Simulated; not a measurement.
Input

```yaml
crystal:
  lattice:
    - [0.0, 2.724414247, 2.724414247]
    - [2.724414247, 0.0, 2.724414247]
    - [2.724414247, 2.724414247, 0.0]
  atoms:
    - { symbol: P, position: [0.125, 0.125, 0.125] }
    - { symbol: P, position: [0.875, 0.875, 0.875] }
hamiltonian:
  xc: revpbe
  pseudopotentials:
    kind: paw
    paw:
      P: "pseudopotentials/P.paw"
basis:
  ecutwfc: 420
  fft_grid_basis: typed
kpoints:
  mp_grid: { grid: [11, 11, 11], shift: [0, 0, 0] }
magnetization:
  spin_polarized: false
scf:
  occupations: { method: fermi_dirac, width: 0.1 }
  lower_state_search: "off"
output:
  stress: true
```

and its output:

```
Engine: dft, aarch64-unknown-linux-gnu
Pseudopotentials: kind: paw
Pseudopotential: P, paw, valence charge 5, recommended cutoff 420 eV (normal) 
Functional definition: revPBE
  parameter kappa = 1.245
  parameter beta = 0.06672455060314922
  exchange = pbe_x(kappa = kappa, mu = beta*pi^2/3)
  correlation = pbe_c(beta = beta)
Crystal: 2 atoms, lattice volume = 40.444 Å³
Basis set: ecut = 420 eV, 749 PW (Γ)
Bands: 9, of which v1, the nominal top of the filled ones, is band 5 counted from 1 (4 counted from 0)
Symmetry: 48 space group operations
Space group: Fd-3m (ITA 227), of the structure as read, at distance tolerance 3.4e-5 Å
k-points: 56 of 1331
Non-local potential: P, projectors of the file, l = 0: 2, l = 1: 2, l = 2: 2
PAW form: soft (Blöchl's): semilocal exchange-correlation on the pseudo side does not see the compensation charge
PAW frozen core: P, regenerated for the run's functional, and the local potential with it (the file was generated under x = pbe(κ = 0.804, μ = 0.2195149727645171), c = pbe(β = 0.06672455060314922))
PAW one-centre angular grid: P, 110 points (default); XC on 64 Gauss nodes
Initial density: superposition of atomic densities (neutral atoms: chi_scale 0, normalization atom), corrected by the library's trained network
Initial wavefunctions: pseudopotential atomic-orbital guess
Functional: x = revpbe(κ = 1.245, μ = 0.2195149727645171), c = pbe(β = 0.06672455060314922)
SCF iter   1: F=—  HF=-1514.920120 eV  |F-HF|=—  |Δ(HF+E_count)|=         —  Δρ=1.08e-3  dr2=2.00e-4  ethr=1.77e-3  ⟨swp⟩=6.0  Hψ=4169  notcnv=0
SCF iter   2: F=—  HF=-1514.920313 eV  |F-HF|=—  |Δ(HF+E_count)|=   1.93e-4  Δρ=5.14e-4  dr2=4.62e-5  ethr=2.00e-6  ⟨swp⟩=3.2  Hψ=1429  notcnv=0
SCF iter   3: F=—  HF=-1514.920500 eV  |F-HF|=—  |Δ(HF+E_count)|=   1.87e-4  Δρ=1.59e-4  dr2=5.63e-6  ethr=4.62e-7  ⟨swp⟩=2.1  Hψ=822  notcnv=0
SCF iter   4: F=—  HF=-1514.920513 eV  |F-HF|=—  |Δ(HF+E_count)|=   1.23e-5  Δρ=4.95e-5  dr2=5.09e-7  ethr=5.63e-8  ⟨swp⟩=2.5  Hψ=848  notcnv=0
iter 5 did not close the SCF: its close was put off for the readings that it lacked (scf_convergence_deferred on its scf_iter line)
SCF iter   5: F=-1514.920513 eV  HF=-1514.920513 eV  |F-HF|=1.58e-9  |Δ(HF+E_count)|=   4.96e-7  Δρ=2.54e-6  dr2=1.26e-9  ethr=5.09e-9  ⟨swp⟩=2.4  Hψ=817  notcnv=0
SCF iter   6: F=-1514.920513 eV  HF=-1514.920513 eV  |F-HF|=7.07e-11  |Δ(HF+E_count)|=   1.52e-9  Δρ=3.45e-7  dr2=2.68e-11  ethr=1.26e-11  ⟨swp⟩=2.0  Hψ=1728  notcnv=0
SCF 1 converged in 6 iterations: F = -1514.920513 eV  dr2 = 2.68e-11
SCF converged after 6 iterations
Free energy (F): -1514.920513 eV
Harris-Foulkes:  -1514.920513 eV  (|F-HF|=7.07e-11)
Internal energy: -1514.888394 eV  (E = F + TS)
E sigma→0 (E₀):  -1514.904453 eV
Entropy (-TS):   -0.032119 eV (-16.060 meV/atom)
Fermi energy:    7.170416 eV
--- Per-component energies (eV) ---
  E_band       = 4.892286
  E_kinetic    = 137.715086
  E_local      = -132.275617  (includes V_loc(G=0)·N_el)
  E_nonlocal   = 66.863957
  E_hartree    = 33.183546
  E_xc         = -121.444471
  E_vxc        = -119.402442  (∫ρ·V_xc dr)
  E_paw        = -1142.991108  (= ΣΔE_a)
  E_vpaw       = -14.375804  (= ΣTr[D̂ρ^β])
  E_aug_tail   = 0.000007  (compensation charges beyond the density's cutoff)
  E_ewald      = -355.892933
  E_core_change = -0.046862  (= ΣΔE_core)
  E_smearing   = -0.032119  (= −TS)
  E_closure    = 0.000000  (closes the sum)
  Σ components = -1514.920513   (vs F -1514.920513, Δ=0.00e0)
--- Stress (GPa, compression-positive) ---
        1.865647      -0.000000       0.000000
        0.000000       1.865647      -0.000000
        0.000000      -0.000000       1.865647
  P = ⅓ Tr σ = 1.8656 GPa (18.656 kbar)
```

Cost: the revPBE equation of state behind this (2 atoms in its input) took 0.64 s of wall time on 2 threads (processor not recorded). The program was a development build.
